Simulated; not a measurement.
# Relaxing CdI2 in the fluorite type

First guess:

```yaml
crystal:
  lattice:
    - [0.00000, 3.34094, 3.34094]
    - [3.34094, 0.00000, 3.34094]
    - [3.34094, 3.34094, 0.00000]
  atoms:
    - { symbol: Cd, position: [0.00000, 0.00000, 0.00000] }
    - { symbol: I, position: [0.25000, 0.25000, 0.25000] }
    - { symbol: I, position: [0.75000, 0.75000, 0.75000] }
```

All numbers below come from DFT, PBE, PAW with the program's default frozen-core files, scalar-relativistic.

Cell and atoms relax within the symmetry of the start on a 11×11×11 k mesh with 0.08 eV Fermi–Dirac smearing.

The start is built from a prototype, known or not as a phase of this compound; the cutoff is 420 eV.

No spin–orbit coupling, which matters for the heavy atoms here.

(1) What is the pressure of the first guess?

(2) What does it relax to?

(3) How much energy does the relaxation release?

Results:

(1) 29.9 GPa.

(2) a = 7.652 Å, b = 7.652 Å, c = 7.652 Å, α = 90.00°, β = 90.00°, γ = 90.00° (conventional cell), 37.33 Å³ per atom:
```cif
data_structure
_symmetry_space_group_name_H-M 'Fm-3m'
_symmetry_Int_Tables_number 225
_cell_length_a 7.6517
_cell_length_b 7.6517
_cell_length_c 7.6517
_cell_angle_alpha 90.000
_cell_angle_beta 90.000
_cell_angle_gamma 90.000
_cell_volume 447.99
loop_
_atom_site_label
_atom_site_type_symbol
_atom_site_symmetry_multiplicity
_atom_site_Wyckoff_symbol
_atom_site_fract_x
_atom_site_fract_y
_atom_site_fract_z
_atom_site_occupancy
Cd1 Cd 4 a 0.00000 0.00000 0.00000 1
I1 I 8 c 0.25000 0.75000 0.75000 1
```

(3) 801 meV/atom.

Run time: the run behind this (3 atoms in its input) needed 68 s of wall time on one thread (processor not recorded). The program was a development build.
